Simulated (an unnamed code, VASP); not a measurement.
## BAs: VASP beside the unnamed code

```
CELL_PARAMETERS angstrom
0.00912 2.38974 2.38974
2.38974 0.00912 2.38974
2.38974 2.38974 0.00912
ATOMIC_POSITIONS crystal
B 0.00016 0.00016 0.00016
As 0.24984 0.24984 0.24984
```

Change from the starting cell: epitaxial_111 strain -0.5%.

Alike in both runs: task single point; functional HSE06; k mesh 6 × 6 × 6; no spin polarisation.

|  | VASP | unnamed code |
| --- | --- | --- |
| version | VASP 6.6.1 | unnamed code |
| potentials or method | VASP PAW PBE potentials, release 64 (B, As) | plane waves, PAW |
| plane-wave cutoff (eV) | 520 | 420 |
| occupations | gaussian, width 0.01 eV | fixed |
| valence electrons in the cell | 8 | 18 |

The unnamed code gave:

* gap on the k mesh at the Fermi level (eV): 1.92
* pressure (GPa): 0.2
* largest component of the traceless stress (GPa): 0.61

Q: Which values does VASP return?

A: gap on the k mesh at the Fermi level (eV): 1.93; pressure (GPa): 0.1; largest component of the traceless stress (GPa): 0.61.

The two sets of potentials don't hold the same shells in valence. The unnamed code warned: «stress_exchange_threshold_loose».

Caveats: the PAW data sets were made with another functional, which shifts forces and pressure a little (VASP). A k mesh can miss the band edges.
